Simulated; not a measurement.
**Al₅Cu: stable or not**

It was reached by relaxing an invented guess, and it needn't be the stable form of this composition.

The calculation used DFT PBE, scalar-relativistic, plane waves, PAW. Settings of the last relaxation (6-atom cell): 420 eV, 16×16×4 k points, Gaussian smearing of 0.10 eV, no spin polarisation.

```cif
data_structure
_symmetry_space_group_name_H-M 'R3m:H'
_symmetry_Int_Tables_number 160
_cell_length_a 2.8475
_cell_length_b 2.8475
_cell_length_c 40.1152
_cell_angle_alpha 90.000
_cell_angle_beta 90.000
_cell_angle_gamma 120.000
_cell_volume 281.68
loop_
_atom_site_label
_atom_site_type_symbol
_atom_site_symmetry_multiplicity
_atom_site_Wyckoff_symbol
_atom_site_fract_x
_atom_site_fract_y
_atom_site_fract_z
_atom_site_occupancy
Al1 Al 3 a 0.66667 0.33333 0.03145 1
Al2 Al 3 a 0.33333 0.66667 0.24775 1
Al3 Al 3 a 0.66667 0.33333 0.13197 1
Al4 Al 3 a 0.00000 0.00000 0.30694 1
Al5 Al 3 a 0.00000 0.00000 0.18942 1
Cu1 Cu 3 a 0.33333 0.66667 0.08176 1
```

Energies over the elements count from the elements' standard structures at the same level, with no fitted energy shifts.

Question: These tests were run: energy against the elements; phonons at Γ. What do they show?

Answer:

| test | result |
| --- | --- |
| energy against the elements | −0.02 eV/atom |
| phonons at Γ | lowest optical mode 56 cm⁻¹ |

It fails none of these tests outright. Whether a mixture of other phases lies lower isn't tested here. Phonons away from Γ weren't computed. Undecided: energy against the elements (too near zero for this accuracy).

The end has Cm (No. 8) at a tolerance of 0.01 Å; the cell shown is made exact in the group found at 0.05 Å. The k mesh leaves some 4 meV/atom of noise in the energy of each metallic cell. The run for the phonons used a 16×16×4 k mesh and Fermi–Dirac smearing of 0.15 eV.

Wall time of the runs, where recorded: PBE single point (6 atoms), 2.2 s; PBE cell relaxation (6 atoms), 1.9 min; PBE phonon run, 4.5 min. They ran on 4 threads of Arm Neoverse V2. Launch command: `dft run input.yaml --threads 4 --pin off --max-ram 8192MiB --backend cpu --events-out ev --progress --plain --runs-dir out`. Each time covers all that its run computed. The hosts were shared with other jobs. The program was a development build.
